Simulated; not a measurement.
# RbHgI3 and RbTeI3: one element swapped

```yaml
crystal:
  lattice:
    - [6.05603, 0.00000, 0.00000]
    - [0.00000, 6.05603, 0.00000]
    - [0.00000, 0.00000, 6.05603]
  atoms:
    - { symbol: Hg, position: [0.00000, 0.00000, 0.00000] }
    - { symbol: Rb, position: [0.50000, 0.50000, 0.50000] }
    - { symbol: I, position: [0.50000, 0.00000, 0.00000] }
    - { symbol: I, position: [0.00000, 0.50000, 0.00000] }
    - { symbol: I, position: [0.00000, 0.00000, 0.50000] }
```

Method: r2SCAN, PAW datasets, plane waves to 500 eV, 6×6×6 Γ-centred mesh, fermi-dirac occupations of width 0.100 eV. Spin: none. Single points at fixed atoms.

Now every Hg is replaced by Te on the same fractional sites, and the cell goes from 44.42 to 47.10 Å³ an atom (a = 6.175 Å, b = 6.175 Å, c = 6.175 Å, α = 90.00°, β = 90.00°, γ = 90.00°; 4×4×4 Γ-centred mesh, cold occupations of width 0.040 eV).

Q: How do gap, charges, pressure and binding respond?

A: The runs give:

```csv
quantity,RbHgI3,RbTeI3
pressure (GPa),-0.6,0.0
formation energy (eV/atom),-0.832,-0.679
```

Mean Bader charges in e: Hg +0.47 becomes Te +0.30; Rb +0.90 → +0.91, I -0.46 → -0.40. Te is more electronegative than Hg (Pauling 2.10 against 2.00); its site ends 0.17 e more negative, though valence and size count here beside electronegativity, and the I atoms together take up most of the change. Neither shows a clear gap on its mesh. At these unrelaxed cells the formation energy of RbHgI3 is the lower, by 0.15 eV an atom.

Origins: RbHgI3, a known structure type with other elements put in, at an estimated volume; RbTeI3, a known structure type with other elements put in, at an estimated volume. An invented cell need not be a known compound.

Caveats: atoms and cells are not relaxed; pressure is positive in compression; a dash marks a value that doesn't apply or isn't given.

Time and hardware: of two timed runs behind this (inputs of 5 atoms), the shorter took 1.7 min of wall time and the longer 1.9 min, on one thread of Arm Neoverse V1 (where recorded). Some hosts were shared, and the program was a development build.
